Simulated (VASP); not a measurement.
## Input and output of a VASP PBE single-point calculation on CsCl (strained rocksalt)

INCAR

```
NSW = 0
LCHARG = .FALSE.
ISMEAR = -1
GGA = PE
EDIFF = 1E-7
LASPH = .TRUE.
LREAL = .FALSE.
IBRION = -1
ISIF = 2
SIGMA = 0.02
NELM = 120
ENCUT = 520
PREC = Accurate
NBANDS = 15
LWAVE = .FALSE.
```

KPOINTS

```
KPOINTS created by Atomic Simulation Environment
0
Gamma
6 6 6
0 0 0
```

KPOINTS_OPT

```
special points
6
Reciprocal
0.0000000000 0.0000000000 0.0000000000 1
0.5000000000 0.0000000000 0.5000000000 1
0.6250000000 0.2500000000 0.6250000000 1
0.3750000000 0.3750000000 0.7500000000 1
0.5000000000 0.5000000000 0.5000000000 1
0.5000000000 0.2500000000 0.7500000000 1
```

POSCAR

```
Cs Cl
 1.0000000000000000
     0.0000000000000000    3.4553590948999999    3.5157281155000000
     3.4553590948999999    0.0000000000000000    3.5157281155000000
     3.4553590948999999    3.4553590948999999    0.0000000000000000
 Cs  Cl
   1   1
Cartesian
  0.0000000000000000  0.0000000000000000  0.0000000000000000
  3.4553590948999995  3.4553590948999995  3.5157281154999995
```

VASP ran with the recommended PBE PAW datasets (16 valence electrons in the cell).

Command

```
mpirun -np 1 vasp_std
```

OSZICAR

```
N       E                     dE             d eps       ncg     rms          rms(c)
DAV:   1     0.949377631356E+02    0.94938E+02   -0.65883E+03   900   0.898E+02
DAV:   2     0.127619807394E+01   -0.93662E+02   -0.84756E+02  1339   0.160E+02
DAV:   3    -0.697323552914E+01   -0.82494E+01   -0.82037E+01  1180   0.512E+01
DAV:   4    -0.705980225536E+01   -0.86567E-01   -0.86553E-01  1075   0.642E+00
DAV:   5    -0.706090736703E+01   -0.11051E-02   -0.11051E-02  1222   0.747E-01    0.249E+00
DAV:   6    -0.663621816795E+01    0.42469E+00   -0.58010E-01  1096   0.391E+00    0.178E+00
DAV:   7    -0.660607576550E+01    0.30142E-01   -0.17475E-01  1167   0.204E+00    0.117E+00
DAV:   8    -0.662174105618E+01   -0.15665E-01   -0.19297E-02   928   0.895E-01    0.219E-01
DAV:   9    -0.662314116898E+01   -0.14001E-02   -0.37396E-03  1110   0.311E-01    0.129E-01
DAV:  10    -0.662411314099E+01   -0.97197E-03   -0.83085E-04   900   0.184E-01    0.293E-02
DAV:  11    -0.662414922575E+01   -0.36085E-04   -0.53144E-05  1124   0.463E-02    0.101E-02
DAV:  12    -0.662415806050E+01   -0.88348E-05   -0.14605E-05   921   0.260E-02    0.204E-03
DAV:  13    -0.662415827561E+01   -0.21511E-06   -0.25314E-07  1193   0.316E-03    0.193E-03
DAV:  14    -0.662415838237E+01   -0.10676E-06   -0.23883E-07   962   0.303E-03    0.274E-04
DAV:  15    -0.662415835284E+01    0.29523E-07   -0.85387E-09   758   0.685E-04
   1 F= -.66241584E+01 E0= -.66241584E+01  d E =-.121832E-10
       N       E                     dE             ncg
DAV:   1     0.899910101600E+03   -0.23670E+04      180
DAV:   2     0.356440060970E+03   -0.54347E+03      252
DAV:   3     0.313711174257E+03   -0.42729E+02      236
DAV:   4     0.313280174410E+03   -0.43100E+00      208
DAV:   5     0.313274772156E+03   -0.54023E-02      250
DAV:   6     0.313274663387E+03   -0.10877E-03      208
DAV:   7     0.313274660828E+03   -0.25587E-05      250
DAV:   8     0.313274660773E+03   -0.55874E-07      146
```

From OUTCAR

```
k-points           NKPTS =     30   k-points in BZ     NKDIM =     30   number of bands    NBANDS=     15

   NELECT =      16.0000    total number of electrons

   dimension x,y,z NGX =    40 NGY =   40 NGZ =   36
   dimension x,y,z NGXF=    80 NGYF=   80 NGZF=   72

  energy-cutoff  :      520.00
  volume of cell :       83.95
      direct lattice vectors                 reciprocal lattice vectors
     0.000000000  3.455359095  3.515728115    -0.144702761  0.144702761  0.142218051
     3.455359095  0.000000000  3.515728115     0.144702761 -0.144702761  0.142218051
     3.455359095  3.455359095  0.000000000     0.144702761  0.144702761 -0.142218051

 k-points in reciprocal lattice and weights: KPOINTS created by Atomic Simulation Env
   0.00000000  0.00000000  0.00000000       0.005
   0.16666667  0.00000000  0.00000000       0.037
   0.33333333  0.00000000  0.00000000       0.037
   0.50000000  0.00000000  0.00000000       0.019
   0.16666667  0.16666667  0.00000000       0.009
   0.33333333  0.16666667  0.00000000       0.037
   0.50000000  0.16666667  0.00000000       0.037
  -0.33333333  0.16666667  0.00000000       0.037
   ...

 E-fermi :  -0.9924

 k-point     1 :       0.0000    0.0000    0.0000
  band No.  band energies     occupation
      1     -20.3716      2.00000
      2     -13.3762      2.00000
      3      -7.0880      2.00000
      4      -7.0880      2.00000
      5      -7.0809      2.00000
      6      -1.5168      2.00000
      7      -1.4820      2.00000
      8      -1.4820      2.00000
      9       3.5117      0.00000
     10       5.5087      0.00000
     11       5.6039      0.00000
     12       5.6039      0.00000
     13       6.4573      0.00000
     14       6.5503      0.00000
     15       9.4169      0.00000

 k-point     2 :       0.1667    0.0000    0.0000
  band No.  band energies     occupation
      1     -20.3621      2.00000
      2     -13.3932      2.00000
      3      -7.1144      2.00000
      4      -7.0886      2.00000
      5      -7.0884      2.00000
      6      -1.6865      2.00000
      7      -1.5985      2.00000
      8      -1.5851      2.00000
      9       4.0938      0.00000
     10       5.4653      0.00000
     11       5.8562      0.00000
     12       5.9098      0.00000
     13       6.8559      0.00000
     14       6.9607      0.00000
     15      10.3422      0.00000

 k-point     3 :       0.3333    0.0000    0.0000
  band No.  band energies     occupation
      1     -20.3430      2.00000
      2     -13.4273      2.00000
      3      -7.1721      2.00000
      4      -7.0979      2.00000
      5      -7.0894      2.00000
      6      -2.0073      2.00000
      7      -1.7785      2.00000
      8      -1.7759      2.00000
      9       5.2404      0.00000
     10       5.7056      0.00000
     11       6.6775      0.00000
     12       6.7180      0.00000
     13       7.8853      0.00000
     14       8.0096      0.00000
     15      10.6068      0.00000

 k-point     4 :       0.5000    0.0000    0.0000
  band No.  band energies     occupation
      1     -20.3333      2.00000
      2     -13.4444      2.00000
      3      -7.2009      2.00000
      4      -7.1024      2.00000
      5      -7.0896      2.00000
      6      -2.1470      2.00000
      7      -1.8696      2.00000
      8      -1.8590      2.00000
      9       5.5394      0.00000
     10       6.4189      0.00000
     11       7.2958      0.00000
     12       7.3410      0.00000
     13       9.1384      0.00000
     14       9.2419      0.00000
     15       9.4879      0.00000

 k-point     5 :       0.1667    0.1667    0.0000
  band No.  band energies     occupation
      1     -20.3598      2.00000
      2     -13.3909      2.00000
      3      -7.1305      2.00000
      4      -7.1305      2.00000
      5      -7.0939      2.00000
      6      -1.8321      2.00000
      7      -1.4876      2.00000
      8      -1.4876      2.00000
      9       4.1751      0.00000
     10       4.9900      0.00000
     11       6.2296      0.00000
     12       6.2296      0.00000
     13       6.7469      0.00000
     14       7.1859      0.00000
     15      10.5570      0.00000

 k-point     6 :       0.3333    0.1667    0.0000
  band No.  band energies     occupation
      1     -20.3446      2.00000
      2     -13.4089      2.00000
      3      -7.1932      2.00000
      4      -7.1526      2.00000
      5      -7.1466      2.00000
      6      -1.9326      2.00000
      7      -1.6251      2.00000
      8      -1.5847      2.00000
      9       4.8971      0.00000
     10       5.0878      0.00000
     11       6.8510      0.00000
     12       6.9875      0.00000
     13       7.3790      0.00000
     14       7.9167      0.00000
     15      10.7030      0.00000

 k-point     7 :       0.5000    0.1667    0.0000
  band No.  band energies     occupation
      1     -20.3316      2.00000
      2     -13.4292      2.00000
      3      -7.2616      2.00000
      4      -7.1708      2.00000
      5      -7.1333      2.00000
      6      -1.9753      2.00000
      7      -1.7664      2.00000
      8      -1.7654      2.00000
      9       5.3607      0.00000
     10       6.0221      0.00000
     11       7.2230      0.00000
     12       7.5599      0.00000
     13       8.6645      0.00000
     14       8.6939      0.00000
     15       9.1766      0.00000

 k-point     8 :      -0.3333    0.1667    0.0000
  band No.  band energies     occupation
      1     -20.3339      2.00000
      2     -13.4315      2.00000
      3      -7.2538      2.00000
      4      -7.1559      2.00000
      5      -7.0911      2.00000
      6      -2.0546      2.00000
      7      -1.8554      2.00000
      8      -1.6376      2.00000
      9       5.4786      0.00000
     10       5.7962      0.00000
     11       6.9897      0.00000
     12       7.0114      0.00000
     13       8.6023      0.00000
     14       8.7572      0.00000
     15       9.5182      0.00000

 k-point     9 :      -0.1667    0.1667    0.0000
  band No.  band energies     occupation
      1     -20.3492      2.00000
      2     -13.4134      2.00000
      3      -7.1745      2.00000
      4      -7.1209      2.00000
      5      -7.0685      2.00000
      6      -1.9302      2.00000
      7      -1.7706      2.00000
      8      -1.5404      2.00000
      9       4.7544      0.00000
     10       5.3240      0.00000
     11       6.1929      0.00000
     12       6.6504      0.00000
     13       7.3253      0.00000
     14       7.8118      0.00000
     15      11.0144      0.00000

 k-point    10 :       0.3333    0.3333    0.0000
  band No.  band energies     occupation
      1     -20.3372      2.00000
      2     -13.3947      2.00000
      3      -7.3258      2.00000
      4      -7.2151      2.00000
      5      -7.2151      2.00000
      6      -1.7896      2.00000
      7      -1.4739      2.00000
      8      -1.4739      2.00000
      9       4.2982      0.00000
     10       5.2823      0.00000
     11       7.2144      0.00000
     12       7.7965      0.00000
     13       7.7965      0.00000
     14       7.9137      0.00000
     15      10.0241      0.00000

 k-point    11 :       0.5000    0.3333    0.0000
  band No.  band energies     occupation
      1     -20.3281      2.00000
      2     -13.3987      2.00000
      3      -7.4366      2.00000
      4      -7.2350      2.00000
      5      -7.2170      2.00000
      6      -1.6388      2.00000
      7      -1.5779      2.00000
      8      -1.5598      2.00000
      9       4.4406      0.00000
     10       6.0970      0.00000
     11       7.1665      0.00000
     12       7.7270      0.00000
     13       8.4382      0.00000
     14       8.5482      0.00000
     15       9.1685      0.00000

 k-point    12 :      -0.3333    0.3333    0.0000
  band No.  band energies     occupation
      1     -20.3265      2.00000
      2     -13.4171      2.00000
      3      -7.3989      2.00000
      4      -7.2109      2.00000
      5      -7.1562      2.00000
      6      -1.8863      2.00000
      7      -1.7472      2.00000
      8      -1.5323      2.00000
      9       5.2302      0.00000
     10       6.1159      0.00000
     11       6.8376      0.00000
     12       7.7533      0.00000
     13       8.1406      0.00000
     14       8.5984      0.00000
     15      10.4658      0.00000

 k-point    13 :       0.5000    0.5000    0.0000
  band No.  band energies     occupation
      1     -20.3263      2.00000
      2     -13.3834      2.00000
      3      -7.5259      2.00000
      4      -7.2571      2.00000
      5      -7.2571      2.00000
      6      -1.4995      2.00000
      7      -1.4560      2.00000
      8      -1.4560      2.00000
      9       4.0342      0.00000
     10       5.9580      0.00000
     11       7.5049      0.00000
     12       7.8060      0.00000
     13       8.3856      0.00000
     14       8.8583      0.00000
     15       8.8583      0.00000

 ...

  Total        0.5017602      0.5017602      0.2338913      0.0000000      0.0000000      0.0000000
  in kB        9.5758013      9.5758013      4.4636797      0.0000000      0.0000000      0.0000000
  external PRESSURE =       7.8717608 kB  Pullay stress =       0.0000000 kB

 POSITION                                       TOTAL-FORCE (eV/Angst)
 -----------------------------------------------------------------------------------
      0.00000      0.00000      0.00000        -0.000000      0.000000     -0.000000
      3.45536      3.45536      3.51573         0.000000      0.000000      0.000000
 -----------------------------------------------------------------------------------
    total drift:                                0.000000     -0.000000      0.000000

  FREE ENERGIE OF THE ION-ELECTRON SYSTEM (eV)
  ---------------------------------------------------
  free  energy   TOTEN  =        -6.6241583528 eV

  energy  without entropy=       -6.6241583528  energy(sigma->0) =       -6.62415835
```

- gap between bands v and c: 4.96 eV
- least direct gap: 4.99 eV
- pressure: 0.8 GPa

Band v is the last that the valence electrons fill when counted band by band, and c is the next.

The run took about 56 s on one core of a shared host (Intel Xeon Platinum 8488C) and held 0.25 GiB at most.
